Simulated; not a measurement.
**Trial structures and their relaxed properties**

Theory: DFT PBEsol, scalar-relativistic, plane waves, PAW. Settings: cutoff 420 eV, Γ-centred meshes no coarser than 0.19 Å⁻¹ for metals and 0.3 Å⁻¹ for insulators (2π included), Gaussian smearing.

Each formula was placed on the sites of the named type and relaxed at zero pressure without lowering the symmetry. No run is spin-polarised. The smearing is 0.1 eV for metals and 0.01 to 0.02 eV otherwise. The zero of energy is the elements' standard structures at the same level (F₂ as a molecule); no fitted shifts are applied.

For metals, differences of a few meV/atom aren't resolved.

```
formula started on type final group a or a / b (Å) c (Å) V (Å³/atom) E over elements (eV/atom) gap on mesh (eV)
     Cs black phosphorus Fmmm     5.50 / 8.80  18.68        112.9                       0.03              0.00
     Cs omega P6/mmm               ?      ?            ?                       0.01              0.00
 CaZnF4            zircon I4_1/amd            7.16   6.84         14.6                      -3.07              4.93
     Cs alpha-gallium Fmmm               ?      ?            ?                       0.03              0.00
     Cs beta-tin I4_1/amd            9.45   5.11        114.1                       0.06              0.00
     Cs diamond Fd-3m           11.10  11.10        171.0                       0.28              0.00
     Cs simple hexagonal P6/mmm            5.19   4.89        114.1                       0.05              0.00
     Cs alpha-boron R-3m           12.02  39.69        138.0                       0.14              0.00
```

(1) Cell and volume of Cs on the omega type?

(2) Cell and volume of Cs on the alpha-gallium type?

## Answers

(1) a = 8.59 Å, c = 5.15 Å, V = 109.6 Å³/atom

(2) a / b = 5.56 / 8.75 Å, c = 18.46 Å, V = 112.3 Å³/atom

Timing: 12 timed runs behind this took 0.71 s to 17 min of wall time each (median 25 s), on 1 to 4 threads of Intel Xeon Platinum 8375C (Ice Lake), where recorded. Some hosts were shared, so the times are rough. The program was a development build.
